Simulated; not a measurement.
Density of states of CdO

Space group P6_3mc (No. 186). a = 3.669 Å, b = 3.669 Å, c = 5.799 Å, α = 90.00°, β = 90.00°, γ = 120.00°
| atom | site | symmetry | x | y | z |
| --- | --- | --- | --- | --- | --- |
| Cd | 2b | 3m. | 0.3333 | 0.6667 | 0.9951 |
| O | 2b | 3m. | 0.3333 | 0.6667 | 0.3809 |

The runs use the primitive cell with vectors (3.669, 0.000, 0.000), (-1.835, 3.178, 0.000), (0.000, 0.000, 5.799) Å, to which the k mesh refers.

The structure is hexagonal, space group P6_3mc (No. 186). The conventional cell has a = 3.669 Å, b = 3.669 Å, c = 5.799 Å, α = 90.00°, β = 90.00°, γ = 120.00°. Around Cd (site symmetry 3m) lie 4 O at 2.22 to 2.24 Å. O (site symmetry 3m) is surrounded by 4 Cd at 2.22 to 2.24 Å.

The cell was built from the wurtzite type and relaxed in the same program, and has space group P6_3mc; it needn't be a known or the stable phase.

These are results of DFT, PBE, all-electron LAPW, scalar-relativistic, not measurements.

Numerical set-up: a Γ-centred 12×12×7 k mesh, Fermi–Dirac smearing of 0.03 eV, basis error target 0.5 meV/atom, no spin polarisation.

States per eV and cell, averaged over 0.4 eV, from -7.0 to 6.0 eV, with energies (bin centres) from the Fermi level; empty bins are left out. The partial columns, the largest 4 alone, are projections on Löwdin-orthogonalised atomic shells (those that the program's projection atoms carry: the occupied ones and, for some elements, an empty d or f shell; other empty shells have no column), summed over atoms of an element. Weights on diffuse s and p shells depend on that basis and aren't pure angular character.

```json
{"E (eV)": "-6.9", "total": "11.60", "Cd 4d": "10.14", "O 2p": "1.34", "Cd 5s": "0.11", "O 2s": "0.00"}
{"E (eV)": "-6.5", "total": "16.03", "Cd 4d": "14.63", "O 2p": "1.23", "Cd 5s": "0.13", "O 2s": "0.02"}
{"E (eV)": "-6.1", "total": "17.08", "Cd 4d": "16.74", "O 2p": "0.23", "Cd 5s": "0.04", "O 2s": "0.05"}
{"E (eV)": "-5.7", "total": "5.30", "Cd 4d": "5.03", "O 2p": "0.05", "Cd 5s": "0.02", "O 2s": "0.17"}
{"E (eV)": "-3.7", "total": "0.34", "Cd 4d": "0.02", "O 2p": "0.24", "Cd 5s": "0.07", "O 2s": "0.00"}
{"E (eV)": "-3.3", "total": "4.49", "Cd 4d": "0.36", "O 2p": "3.04", "Cd 5s": "0.99", "O 2s": "0.04"}
{"E (eV)": "-2.9", "total": "2.84", "Cd 4d": "0.31", "O 2p": "1.82", "Cd 5s": "0.57", "O 2s": "0.08"}
{"E (eV)": "-2.5", "total": "1.54", "Cd 4d": "0.18", "O 2p": "1.02", "Cd 5s": "0.24", "O 2s": "0.05"}
{"E (eV)": "-2.1", "total": "2.32", "Cd 4d": "0.23", "O 2p": "1.75", "Cd 5s": "0.18", "O 2s": "0.04"}
{"E (eV)": "-1.7", "total": "3.90", "Cd 4d": "0.36", "O 2p": "3.18", "Cd 5s": "0.13", "O 2s": "0.03"}
{"E (eV)": "-1.3", "total": "4.22", "Cd 4d": "0.41", "O 2p": "3.54", "Cd 5s": "0.08", "O 2s": "0.02"}
{"E (eV)": "-0.9", "total": "6.51", "Cd 4d": "0.69", "O 2p": "5.58", "Cd 5s": "0.04", "O 2s": "0.01"}
{"E (eV)": "-0.5", "total": "3.24", "Cd 4d": "0.37", "O 2p": "2.79", "Cd 5s": "0.01", "O 2s": "0.00"}
{"E (eV)": "-0.1", "total": "0.60", "Cd 4d": "0.08", "O 2p": "0.52", "Cd 5s": "0.00", "O 2s": "0.00"}
{"E (eV)": "0.3", "total": "0.01", "Cd 4d": "0.00", "O 2p": "0.01", "Cd 5s": "0.00", "O 2s": "0.00"}
{"E (eV)": "0.7", "total": "0.07", "Cd 4d": "0.00", "O 2p": "0.03", "Cd 5s": "0.03", "O 2s": "0.01"}
{"E (eV)": "1.1", "total": "0.13", "Cd 4d": "0.00", "O 2p": "0.05", "Cd 5s": "0.06", "O 2s": "0.01"}
{"E (eV)": "1.5", "total": "0.21", "Cd 4d": "0.00", "O 2p": "0.07", "Cd 5s": "0.10", "O 2s": "0.02"}
{"E (eV)": "1.9", "total": "0.31", "Cd 4d": "0.00", "O 2p": "0.10", "Cd 5s": "0.16", "O 2s": "0.03"}
{"E (eV)": "2.3", "total": "0.38", "Cd 4d": "0.00", "O 2p": "0.12", "Cd 5s": "0.21", "O 2s": "0.03"}
{"E (eV)": "2.7", "total": "0.47", "Cd 4d": "0.00", "O 2p": "0.14", "Cd 5s": "0.27", "O 2s": "0.04"}
{"E (eV)": "3.1", "total": "0.60", "Cd 4d": "0.00", "O 2p": "0.16", "Cd 5s": "0.35", "O 2s": "0.04"}
{"E (eV)": "3.5", "total": "0.74", "Cd 4d": "0.00", "O 2p": "0.18", "Cd 5s": "0.44", "O 2s": "0.04"}
{"E (eV)": "3.9", "total": "0.96", "Cd 4d": "0.00", "O 2p": "0.20", "Cd 5s": "0.56", "O 2s": "0.05"}
{"E (eV)": "4.3", "total": "1.21", "Cd 4d": "0.00", "O 2p": "0.23", "Cd 5s": "0.69", "O 2s": "0.05"}
{"E (eV)": "4.7", "total": "1.06", "Cd 4d": "0.00", "O 2p": "0.19", "Cd 5s": "0.58", "O 2s": "0.03"}
{"E (eV)": "5.1", "total": "1.04", "Cd 4d": "0.00", "O 2p": "0.17", "Cd 5s": "0.51", "O 2s": "0.02"}
{"E (eV)": "5.5", "total": "0.98", "Cd 4d": "0.00", "O 2p": "0.15", "Cd 5s": "0.43", "O 2s": "0.01"}
{"E (eV)": "5.9", "total": "1.21", "Cd 4d": "0.00", "O 2p": "0.19", "Cd 5s": "0.52", "O 2s": "0.01"}
```

Question: Where is the centre of the filled Cd 4d states between -14 eV and the top of the filled states?

Answer: -6.06 eV from the Fermi level.

Run time: the run behind this (4 atoms in its input) took 4.1 min (wall time) on one thread of AMD EPYC 7R43 (Zen 3), with a peak memory of 0.78 GiB. The command was `dft run input.yaml --threads 1 --pin off --max-ram 4096MiB --backend cpu --events-out ev --progress --plain --runs-dir out`. The host was shared, and the program was a development build.
